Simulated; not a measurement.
CuO:

```
CELL_PARAMETERS angstrom
3.28802 0.00000 0.00000
-1.64401 2.84751 0.00000
0.00000 0.00000 5.38502
ATOMIC_POSITIONS crystal
Cu 0.66667 0.33333 0.00000
Cu 0.33333 0.66667 0.50000
O 0.66667 0.33333 0.62520
O 0.33333 0.66667 0.12520
```

Measurements of this composition are mostly on another form, of space group No. 15.

Base run:

```yaml
Program: an electronic-structure code
Functional: RPBE
Potentials_or_basis: built-in PAW
Cutoff: "420 eV (not typed: the program's choice for these potentials)"
k_mesh: 9 × 9 × 5
Occupations: fermi-dirac, width 0.05 eV
Spin: no spin polarisation
```

Its results: band gap on the k mesh none (metal or under the smearing width); pressure -4.7 GPa; largest force 0.076 eV/Å.

Problem. After a change of settings the same cell gave: band gap on the k mesh none (metal or under the smearing width); pressure -15.1 GPa; largest force 0.071 eV/Å. Which change was it?
A. functional from RPBE to PBE; hubbard terms from none to Cu d U = 5.3 eV; hubbard projectors from none to ortho-atomic (the default)
B. functional from RPBE to PBE
C. functional from RPBE to PBEsol
D. functional from RPBE to PBE; k mesh from 9 × 9 × 5 to 5 × 5 × 3

Solution. C.

PBEsol binds more tightly than RPBE, so the same cell stands under less pressure.

Caveats: the run has no spin polarisation; semilocal functionals often make such compounds metallic where correlation or magnetic order opens a gap, which also shifts bond lengths; the PAW data sets come from PBE, with cores solved anew for the run's functional, which leaves a small shift of forces and pressure; so large a pressure means that the cell lies far from this level's equilibrium, or that cutoff or potentials fall short (some runs).

Time and hardware: 13 timed runs behind this (inputs of 4 atoms) took 0.53 to 19 s of wall time each (median 6.7 s), on 2 threads of Arm Neoverse V1 or Arm Neoverse V2. Of these: PBE single point (4 runs), 0.53 to 3.9 s each; PBE band structure, 6.4 s; RPBE band structure, 6.6 s; PBE+U band structure, 8 s; PBEsol band structure, 9.1 s; PBEsol+U band structure (2 runs), 8 to 10 s each. Each time covers all that its run computed. The hosts were shared with other jobs. The program was a development build.
